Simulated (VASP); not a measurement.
# In: electric field gradients, by potentials

In, I4/mmm (no. 139), 1 atom in the cell.

| Potentials | Vzz of In (V/Å²) | Time (s) |
|---|---|---|
| In_d | 19.98 | 27 |
| In | 20.41 | 14 |
| In_d_GW | 19.48 | 38 |

## Input of the first row

INCAR:
```
SYSTEM = In
ALGO = Normal
EDIFF = 1E-7
ENCUT = 400
GGA = PE
ISMEAR = 1
KPAR = 2
LASPH = .TRUE.
LCHARG = .FALSE.
LEFG = .TRUE.
LREAL = .FALSE.
LWAVE = .FALSE.
NELM = 120
PREC = Accurate
QUAD_EFG = 770
SIGMA = 0.1
```

KPOINTS:
```
k-points
0
Gamma
  19 19 19
```

POSCAR:
```
In
1.0
   -1.6254700000      1.6254700000      2.4737000000
    1.6254700000     -1.6254700000      2.4737000000
    1.6254700000      1.6254700000     -2.4737000000
In
1
Direct
    0.0000000000      0.0000000000      0.0000000000
```

Commands:
```
cat potpaw_PBE.64/In_d/POTCAR > POTCAR
mpirun -np 2 vasp_std > vasp.out
```

Changes of the last row against the first:
```
- cat potpaw_PBE.64/In_d/POTCAR > POTCAR
+ cat potpaw_PBE.64/In_d_GW/POTCAR > POTCAR
```

VASP 6.6.1 took 27 s on 2 cores (Intel Xeon Platinum 8175M @ 2.50GHz (Skylake/Cascade Lake)), a shared host.
